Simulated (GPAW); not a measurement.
## TiS in GPAW: the effect of dispersion correction

Crystal: TiS.

```
Ti S
1.0
     0.00000    2.96096    2.96096
     2.96096    0.00000    2.96096
     2.96096    2.96096    0.00000
Ti S
1 1
Direct
  0.00000 0.00000 0.00000
  0.25000 0.25000 0.25000
```

The cell comes from a database or a generator and needn't be the stable form of this composition.

Alike in all runs:

```yaml
Program: GPAW 26.7.0
Task: elastic constants
Functional: PBE
Potentials_or_basis: GPAW PAW data sets (gpaw-data 1.2.1)
Cutoff: 600 eV
Basis: pw
k_mesh: 6 × 6 × 6
Occupations: fermi-dirac, width 0.05 eV
Spin: no spin polarisation
```

Each run relaxes the cell or the atoms first.

Task: One run gave: relaxed volume 18.33 Å³/atom. Which dispersion correction did it use?
A. D3(BJ)
B. D4
C. none
D. D3M(BJ)
E. D3(op)

Result: D.

| dispersion correction | dispersion | relaxed volume (Å³/atom) |
| --- | --- | --- |
| none | - | 20.17 |
| D3 | D3 | 19.83 |
| D3(BJ) | D3(BJ) | 19.43 |
| D4 | D4 | 19.81 |
| D3(BJ)-ATM | D3(BJ)+ATM | 19.51 |
| D3(op) | D3(op) | 19.46 |
| D3M(BJ) | D3M(BJ) | 18.33 |

Caveats: the density grid can change from cell to cell, which puts small steps into energies and stress; the volume moved by over 15 % at a fixed basis, so the end points are rough; the elastic tensor has a negative eigenvalue, so either the cell is unstable as it stands or the mesh is too thin; pairwise dispersion overbinds metals, which lowers pressure and volume (some runs).

Cost: 7 timed runs behind this (inputs of 2 atoms) took 2.6 to 3.6 min of wall time each (median 3 min), on one thread of Intel Xeon Platinum 8488C (Sapphire Rapids). Of these: PBE elastic-constant run, 2.7 min; PBE+D3 elastic-constant run, 2.8 min; PBE+D3(BJ) elastic-constant run, 3 min; PBE+D4 elastic-constant run, 3.6 min. The times give a sense of scale, and aren't a controlled comparison. The hosts were shared with other jobs.
